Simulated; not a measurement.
Level of theory: DFT PBE, scalar-relativistic, plane waves, PAW. Settings: cutoff 420 eV, Γ-centred meshes spaced at most about 0.3 Å⁻¹, and about 0.25 Å⁻¹ or finer for metals (2π included), Gaussian smearing. No spin polarisation.

Each guess is relaxed in cell and atoms at zero pressure, on a coarse mesh first where it starts far from rest and then on a converged one. The steps can't lower the symmetry of the start, but it can rise. Energies are static (0 K, no zero-point motion).

Two unrelaxed guesses for BaTaH5:

Guess 1.

```yaml
crystal:
  lattice:
    - [6.07065, 0.00000, 0.00000]
    - [0.00000, 3.51086, 2.57725]
    - [0.00000, -3.51086, 2.57725]
  atoms:
    - { symbol: Ba, position: [0.00000, 0.91439, 0.91439] }
    - { symbol: Ta, position: [0.50000, 0.86359, 0.86359] }
    - { symbol: H, position: [0.00000, 0.30949, 0.30949] }
    - { symbol: H, position: [0.87791, 0.48407, 0.48407] }
    - { symbol: H, position: [0.12209, 0.48407, 0.48407] }
    - { symbol: H, position: [0.00000, 0.03439, 0.35365] }
    - { symbol: H, position: [0.00000, 0.35365, 0.03439] }
```

Guess 2.

```yaml
crystal:
  lattice:
    - [3.81830, 0.00000, 0.00000]
    - [0.00000, 3.81830, 0.00000]
    - [0.00000, 0.00000, 6.18612]
  atoms:
    - { symbol: Ba, position: [0.00000, 0.00000, 0.00000] }
    - { symbol: Ta, position: [0.00000, 0.00000, 0.50000] }
    - { symbol: H, position: [0.50000, 0.50000, 0.00000] }
    - { symbol: H, position: [0.50000, 0.00000, 0.69434] }
    - { symbol: H, position: [0.00000, 0.50000, 0.69434] }
    - { symbol: H, position: [0.50000, 0.00000, 0.30566] }
    - { symbol: H, position: [0.00000, 0.50000, 0.30566] }
```

**Question.** Which guess leads to the lower structure, and by how much?

**Answer.** Guess 2 ends lower, by 0.67 eV/atom. Guess 1: Amm2 at 15.7 Å³/atom → Amm2 at 15.2 Å³/atom; Guess 2: P4/mmm at 12.9 Å³/atom → P4/mmm at 11.2 Å³/atom. Counting H atoms around Ba and Ta (those within 1.25 times the shortest such distance or 1.15 times the sum of covalent radii, 1.27 where that leaves under three; a plus sign parts nearer from farther groups), the end of guess 1 has Ba 10, Ta 2 and the end of guess 2 has Ba 4+8, Ta 8. End of guess 1. Conventional cell: a = 7.155 Å, b = 6.545 Å, c = 4.538 Å. Ba has 4 H at 2.27–2.32 Å, 4 H at 2.46 Å, 2 H at 2.66 Å, 4 H at 3.27–3.38 Å and 2 Ta at 3.72 Å; around Ta lie 2 H at 1.79 Å and 2 Ba at 3.72 Å; around H on a site of symmetry mm2 lie 2 H at 0.95 Å, 2 H at 2.02 Å and 2 Ba at 2.27 Å; 2 more sites not described. End of guess 2. Conventional cell: a = 3.362 Å, c = 6.937 Å. Ba is surrounded by 4 H at 2.38 Å, 8 H at 2.90 Å, 4 Ba at 3.36 Å and 2 Ta at 3.47 Å; around Ta lie 8 H at 2.01 Å, 4 Ta at 3.36 Å and 2 Ba at 3.47 Å; H on a site of symmetry 4/mmm is surrounded by 4 Ba at 2.38 Å; 1 more site not described.

Ends held by symmetry can be saddle points. Spin–orbit coupling, which can matter for Ta, is left out. With hydrogen, zero-point motion can shift such differences by 10 meV/atom or more.
